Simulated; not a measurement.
## Rb$_{3}$Bi: from a first guess to the relaxed D03 type

First guess:

```yaml
crystal:
  lattice:
    - [0.00000, 4.05633, 4.05633]
    - [4.05633, 0.00000, 4.05633]
    - [4.05633, 4.05633, 0.00000]
  atoms:
    - { symbol: Bi, position: [0.00000, 0.00000, 0.00000] }
    - { symbol: Rb, position: [0.50000, 0.50000, 0.50000] }
    - { symbol: Rb, position: [0.25000, 0.25000, 0.25000] }
    - { symbol: Rb, position: [0.75000, 0.75000, 0.75000] }
```

Theory: DFT, PBE, PAW with the program's default frozen-core files, scalar-relativistic.

Cell and atoms relax within the symmetry of the start on a 7×7×7 k mesh with 0.05 eV Fermi–Dirac smearing.

The start is built from a prototype, known or not as a phase of this compound; the cutoff is 420 eV.

Spin–orbit coupling is left out, though it moves levels of the heavy atoms by tenths of an eV or more.

Problem. What is the pressure of the first guess?

Solution. 7.58 GPa.

Problem. What does it relax to?

Solution. a = 9.136 Å, b = 9.136 Å, c = 9.136 Å, α = 90.00°, β = 90.00°, γ = 90.00° (conventional cell), 47.66 Å³ per atom:
```xyz
4
Lattice="0.0000 4.5681 4.5681 4.5681 0.0000 4.5681 4.5681 4.5681 0.0000" Properties=species:S:1:pos:R:3 pbc="T T T"
Bi    0.0000    0.0000    0.0000
Rb    4.5681    4.5681    4.5681
Rb    2.2840    2.2840    2.2840
Rb    6.8521    6.8521    6.8521
```

Problem. How much energy does the relaxation release?

Solution. 248 meV/atom.

Time and hardware: the run behind this (4 atoms in its input) took 30 s of wall time on one thread (processor not recorded). The command was `dft run input.yaml --threads 1 --pin off --max-ram 3072MiB --backend cpu --events-out ev --progress --plain --runs-dir out`. The program was a development build.
